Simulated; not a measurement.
**Two states of EuO**

```
Eu O
1.0
     5.21565    2.60783    2.60783
     2.60783    5.21565    2.60783
     2.60783    2.60783    5.21565
Eu O
2 2
Direct
  0.00000 0.00000 0.00000
  0.50000 0.50000 0.50000
  0.25000 0.25000 0.25000
  0.75000 0.75000 0.75000
```

Level: LDA; 420 eV; 6×6×6 Γ-centred mesh; fermi-dirac occupations (width 0.0196 eV); the program, fixed geometry.

State A: Eu1 up, Eu2 down (collinear spin). State B: Eu1 up, Eu2 up (collinear spin).

Task: Compare the two self-consistent states.

Result: State B is lower by 18.0 meV an atom at zero smearing.

| state | free energy (meV/atom) | largest moment in a small sphere (μB) | net moment (μB/cell) | gap on mesh (eV) | pressure (GPa) | largest force (eV/Å) |
| --- | --- | --- | --- | --- | --- | --- |
| A | 17.6 | 6.58 | 0.00 | metal | -15.2 | 0.00 |
| B | 0.0 | 6.63 | 13.92 | metal | -15.2 | 0.00 |

Origin: a known structure type with other elements, at an estimated volume, so it need not be a known compound. Caveats: semilocal functionals often miss the gap of such magnets; the k mesh is coarse if the cell is a metal; atoms or cell far from equilibrium; f shells without a U or exact exchange are poorly placed.

Of two timed runs behind this (inputs of 4 atoms), the shorter took 29 s of wall time and the longer 33 s, on one thread (processor not recorded). The program was a development build.
